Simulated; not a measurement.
Mn started on a Ti site in cubic perovskite SrTiO3, 40 atoms, charge +3

These are results of DFT, PBEsol, PAW, plane waves, not measurements.

Command:

```sh
dft run in.yaml --threads 7 --pin off --max-ram 13300MiB --runs-dir r --events-out ev --progress --plain
```

The input less its lattice and atoms (starting moments on atoms near the defect: 2 μB in all):

```yaml
crystal:
  symmetry: { detect: false }
kpoints:
  mp_grid: { grid: [1, 1, 1], shift: [0.25, 0.25, 0.25] }
hamiltonian:
  xc: pbesol
total_charge: 3
magnetization:
  spin_polarized: true
scf:
  occupations: { method: fermi_dirac, width: 0.01 }
relax:
  f_tol: 0.03
  max_steps: 80
  escape_saddle: false
  adjacent_minimum: "off"
output:
  forces: true
  eigenvalues: true
  populations: true
  charged_corrections: { epsilon: 300 }
```

Start:

```xyz
40
Lattice="7.7828 0.0000 0.0000 0.0000 7.7828 0.0000 0.0000 0.0000 7.7828" Properties=species:S:1:pos:R:3 pbc="T T T"
Sr    7.7604    7.7678    7.7709
Sr    0.0315    0.0243    3.8597
Sr    7.7814    3.9050    0.0182
Sr    7.7723    3.8856    3.8871
Sr    3.8943    0.0085    7.7504
Sr    3.9098    0.0220    3.9306
Sr    3.8618    3.8897    7.7579
Sr    3.9026    3.8956    3.8851
Mn    1.9161    1.9430    1.9352
Ti    1.9641    1.9261    5.8652
Ti    1.9415    5.8530    1.9362
Ti    1.9291    5.8071    5.8354
Ti    5.8611    1.9665    1.9371
Ti    5.8654    1.9185    5.8592
Ti    5.8241    5.8070    1.9694
Ti    5.8271    5.8185    5.8416
O     1.9721    1.9220    7.7724
O     1.9861    1.9826    3.8919
O     1.9334    5.8251    0.0100
O     1.9709    5.8029    3.8878
O     5.8357    1.9499    0.0211
O     5.8176    1.9464    3.8768
O     5.8662    5.8596    7.7681
O     5.8147    5.8099    3.9125
O     0.0001    1.9563    1.9149
O     0.0225    1.9570    5.8420
O     7.7747    5.8287    1.9407
O     7.7747    5.8394    5.8147
O     3.9108    1.9377    1.9444
O     3.9040    1.9364    5.8306
O     3.9178    5.8130    1.9348
O     3.8857    5.8546    5.8410
O     1.9479    7.7485    1.9435
O     1.9260    0.0143    5.8268
O     1.9630    3.8923    1.9286
O     1.9593    3.9213    5.8166
O     5.8451    0.0088    1.9116
O     5.8428    7.7804    5.8363
O     5.8423    3.8700    1.9246
O     5.8234    3.9119    5.8734
```

Steps:

```json
{"step": "start", "energy less the first (eV)": "0.000", "largest force component (eV/Å)": "1.496"}
{"step": "1", "energy less the first (eV)": "-0.282", "largest force component (eV/Å)": "1.008"}
{"step": "2", "energy less the first (eV)": "-0.479", "largest force component (eV/Å)": "0.437"}
{"step": "3", "energy less the first (eV)": "-0.546", "largest force component (eV/Å)": "0.167"}
{"step": "4", "energy less the first (eV)": "-0.558", "largest force component (eV/Å)": "0.101"}
{"step": "5", "energy less the first (eV)": "-0.562", "largest force component (eV/Å)": "0.128"}
{"step": "6", "energy less the first (eV)": "-0.565", "largest force component (eV/Å)": "0.163"}
{"step": "7", "energy less the first (eV)": "-0.579", "largest force component (eV/Å)": "0.269"}
{"step": "8", "energy less the first (eV)": "-0.587", "largest force component (eV/Å)": "0.317"}
{"step": "9", "energy less the first (eV)": "-0.611", "largest force component (eV/Å)": "0.360"}
{"step": "10", "energy less the first (eV)": "-0.757", "largest force component (eV/Å)": "0.239"}
{"step": "11", "energy less the first (eV)": "-0.765", "largest force component (eV/Å)": "0.432"}
{"step": "12", "energy less the first (eV)": "-0.804", "largest force component (eV/Å)": "0.243"}
{"step": "13", "energy less the first (eV)": "-0.818", "largest force component (eV/Å)": "0.220"}
{"step": "14", "energy less the first (eV)": "-0.824", "largest force component (eV/Å)": "0.055"}
{"step": "15", "energy less the first (eV)": "-0.825", "largest force component (eV/Å)": "0.019"}
```

A structure on the way, about -0.48 eV from the start:

```xyz
40
Lattice="7.7828 0.0000 0.0000 0.0000 7.7828 0.0000 0.0000 0.0000 7.7828" Properties=species:S:1:pos:R:3 pbc="T T T"
Sr    0.0197    0.0003    0.0352
Sr    0.0336    0.0206    3.8731
Sr    0.0423    3.8685    0.0241
Sr    0.0509    3.8574    3.8690
Sr    3.8760    0.0315    0.0498
Sr    3.8530    0.0389    3.8534
Sr    3.8652    3.8519    0.0389
Sr    3.8477    3.8356    3.8535
Mn    1.9356    1.9581    1.9413
Ti    1.9464    1.9145    5.8585
Ti    1.9407    5.8649    1.9339
Ti    1.9483    5.8052    5.8271
Ti    5.8515    1.9573    1.9371
Ti    5.8425    1.9264    5.8362
Ti    5.8287    5.8281    1.9553
Ti    5.8372    5.8199    5.8336
O     1.9466    1.9392    0.0373
O     1.9446    1.9536    3.8363
O     1.9486    5.8439    7.7824
O     1.9538    5.8268    3.8813
O     5.8373    1.9499    7.7769
O     5.8424    1.9433    3.8797
O     5.8596    5.8443    7.7730
O     5.8352    5.8340    3.8870
O     0.0589    1.9483    1.9373
O     7.7806    1.9653    5.8284
O     0.0034    5.8319    1.9617
O     0.0103    5.8397    5.8132
O     3.8495    1.9410    1.9367
O     3.8864    1.9370    5.8326
O     3.9055    5.8451    1.9190
O     3.8987    5.8585    5.8484
O     1.9507    0.0349    1.9448
O     1.9409    0.0049    5.8248
O     1.9494    3.8448    1.9359
O     1.9529    3.8959    5.8391
O     5.8425    0.0034    1.9522
O     5.8484    0.0092    5.8222
O     5.8476    3.8873    1.9209
O     5.8351    3.8978    5.8473
```

End:

```
Sr Mn Ti O
1.0
     7.78282    0.00000    0.00000
     0.00000    7.78282    0.00000
     0.00000    0.00000    7.78282
Sr Mn Ti O
8 1 7 24
Direct
  0.99938 0.00122 0.00074
  0.00051 0.00206 0.50370
  0.00008 0.50345 0.00118
  0.00097 0.50632 0.50656
  0.50566 0.00327 0.00286
  0.50744 0.00308 0.50535
  0.50749 0.50513 0.00225
  0.51005 0.50686 0.50718
  0.26099 0.26306 0.26231
  0.25357 0.25069 0.77211
  0.25316 0.77284 0.25065
  0.25361 0.75256 0.75242
  0.76926 0.25384 0.25411
  0.75406 0.25269 0.75363
  0.75386 0.75369 0.25274
  0.75400 0.75390 0.75378
  0.24948 0.24401 0.00645
  0.24660 0.24205 0.47817
  0.24772 0.74319 0.99750
  0.24746 0.74114 0.49202
  0.74462 0.24843 0.99942
  0.74660 0.24698 0.49650
  0.74869 0.74799 0.99833
  0.74879 0.74855 0.49752
  0.00470 0.24788 0.24824
  0.00044 0.24641 0.74587
  0.00011 0.74578 0.24620
  0.99947 0.74745 0.74673
  0.48273 0.25165 0.25165
  0.49560 0.24628 0.74425
  0.49490 0.74373 0.24539
  0.49838 0.74735 0.74710
  0.24881 0.00724 0.24488
  0.24827 0.99790 0.74156
  0.24540 0.47782 0.23993
  0.24750 0.49266 0.74189
  0.74373 0.99944 0.24793
  0.74861 0.99868 0.74832
  0.74604 0.49629 0.24722
  0.74925 0.49790 0.74801
```

The run converged.

Time: 3.1 min of wall time on 7 threads of a Neoverse-V2 processor, on a host shared with other runs; peak host memory 1.5 GiB.

**Question.** How much energy did the relaxation gain, and which atom moved most?

**Answer.** 0.82 eV in 15 steps, from a start with small random displacements (the gain also holds any tilting of the ideal host); atom 18 (O) moved 0.21 Å, the median atom 0.07 Å (drift of the whole cell removed).

The moment started at 2 μB and ended at 0.0 μB; no other spin state is shown. The program warned that the state may not be the lowest. The one k point has no symmetry partners, which can distort the end along one axis.
